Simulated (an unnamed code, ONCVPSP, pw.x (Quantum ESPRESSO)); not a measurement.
From atom to crystal: ONCV potential for Ti (Z = 22)

Ti (Z = 22), optimised norm-conserving Vanderbilt (ONCV), made with ONCVPSP 4.0.1.1 (patched build) (PBEsol, scalar-relativistic). Core [Ne], reference 3s2 3p6 3d2 4s1.75 (charge +0.25). Waves: 3s+4s: rc 1.60 bohr, ncon 3, nbas 8, qcut 5.8 1/bohr, 2 projectors; 3p: rc 1.20 bohr, ncon 4, nbas 8, qcut 8 1/bohr, 1 projector; 3d: rc 1.75 bohr, ncon 3, nbas 7, qcut 9.3 1/bohr, 2 projectors, debl 2.4 Ha. Local part: polynomial inside 0.80 bohr (lpopt 5, dvloc0 0 Ha). Core correction: Teter function, fcfact 2.25, rcfact 1.35.

Crystal test: sc Ti in pw.x 7.5, no spin, 13³ k-points, Fermi–Dirac smearing 0.01 Ry, cutoffs 80/320 Ry. The reference is all-electron LAPW (unnamed code) with the same functional, mesh and smearing; V0 and B0 come from Birch–Murnaghan fits to the pressures at five volumes. Errors are pseudo minus all-electron; Δ is the rms difference of the E(V) curves that follow from these fits, minima aligned, over ±6 % about the mean V0. Mesh and smearing are coarse, so the numbers serve the comparison and aren't converged zero-temperature values; the lattice is a test structure that the element need not adopt.

```tsv
V (Å³/atom)	P all-electron (GPa)	P pseudo (GPa)
16.796	4.20	3.97
17.238	1.76	1.53
17.680	-0.42	-0.64
18.122	-2.37	-2.58
18.564	-4.12	-4.32
```

All-electron: a0 = 2.601 Å (V0 = 17.59 Å³/atom), B0 = 83.9 GPa.

Pseudopotential: mean pressure error (GPa): -0.22; a0 (Å): 2.598; a0 error (%): -0.09; B0 error (%): +0.5; Δ (meV/atom): 0.8.

**Question.** At the middle volume, how do free energy and pressure move when the wave cutoff is lowered (ecutrho kept at four times it)?

**Answer.**

| cutoff (Ry) | shift of F (meV/atom) | shift of P (GPa) |
| --- | --- | --- |
| 36 | +2499.7 | -73.31 |
| 48 | +423.5 | -19.73 |
| 64 | +22.7 | -1.85 |

Input at the middle volume:

```
&control
  calculation='scf', prefix='x', pseudo_dir='./', outdir='./tmp', tstress=.true., disk_io='none'
/
&system
  ibrav=0, nat=1, ntyp=1, ecutwfc=80, ecutrho=320, nbnd=14,
  occupations='smearing', smearing='fd', degauss=0.01
/
&electrons
  conv_thr=1e-09, mixing_beta=0.4, electron_maxstep=70
/
ATOMIC_SPECIES
Ti 1.0 Ti.UPF
CELL_PARAMETERS angstrom
  2.60511812 0.00000000 0.00000000
  0.00000000 2.60511812 0.00000000
  0.00000000 0.00000000 2.60511812
ATOMIC_POSITIONS crystal
Ti 0.0000 0.0000 0.0000
K_POINTS automatic
13 13 13 0 0 0
```

```bash
pw.x < Ti.scf.in > Ti.scf.out
```

Lines of the output:

```
Message from routine setup:
     using ibrav=0 with symmetry is DISCOURAGED, use correct ibrav instead
     lattice parameter (alat)  =       4.9230  a.u.
     unit-cell volume          =     119.3106 (a.u.)^3
     number of electrons       =        12.00
     number of Kohn-Sham states=           14
     kinetic-energy cutoff     =      80.0000  Ry
     charge density cutoff     =     320.0000  Ry
     scf convergence threshold =      1.0E-09
     Exchange-correlation= PBESOL
     number of k points=    84  Fermi-Dirac smearing, width (Ry)=  0.0100
     iteration #  1     ecut=    80.00 Ry     beta= 0.40
     total energy              =    -118.58632637 Ry
     estimated scf accuracy    <       0.14831592 Ry
     iteration #  2     ecut=    80.00 Ry     beta= 0.40
     total energy              =    -118.61276996 Ry
     estimated scf accuracy    <       0.00220042 Ry
     iteration #  3     ecut=    80.00 Ry     beta= 0.40
     total energy              =    -118.61315365 Ry
     estimated scf accuracy    <       0.00059675 Ry
     iteration #  4     ecut=    80.00 Ry     beta= 0.40
     total energy              =    -118.61316233 Ry
     estimated scf accuracy    <       0.00004553 Ry
     iteration #  5     ecut=    80.00 Ry     beta= 0.40
     total energy              =    -118.61317061 Ry
     estimated scf accuracy    <       0.00000044 Ry
     iteration #  6     ecut=    80.00 Ry     beta= 0.40
     total energy              =    -118.61317078 Ry
     estimated scf accuracy    <       0.00000009 Ry
     iteration #  7     ecut=    80.00 Ry     beta= 0.40
     total energy              =    -118.61317080 Ry
     estimated scf accuracy    <          4.6E-09 Ry
     iteration #  8     ecut=    80.00 Ry     beta= 0.40
     the Fermi energy is    12.7518 ev
!    total energy              =    -118.61317080 Ry
     estimated scf accuracy    <          3.9E-10 Ry
     smearing contrib. (-TS)   =      -0.00933349 Ry
     The total energy is F=E-TS. E is the sum of the following terms:
     one-electron contribution =     -45.10016495 Ry
     hartree contribution      =      26.38353163 Ry
     xc contribution           =     -16.89427774 Ry
     ewald contribution        =     -82.99292625 Ry
     convergence has been achieved in   8 iterations
          total   stress  (Ry/bohr**3)                   (kbar)     P=       -6.38
     Message from routine punch:
     Nothing written, as per user request (disk_io='none')
```

The run at the middle volume (84 k-points, 8 iterations) took about 13 s on one core of a shared host (Neoverse-V2, 96 threads, 742 GiB, load 66).
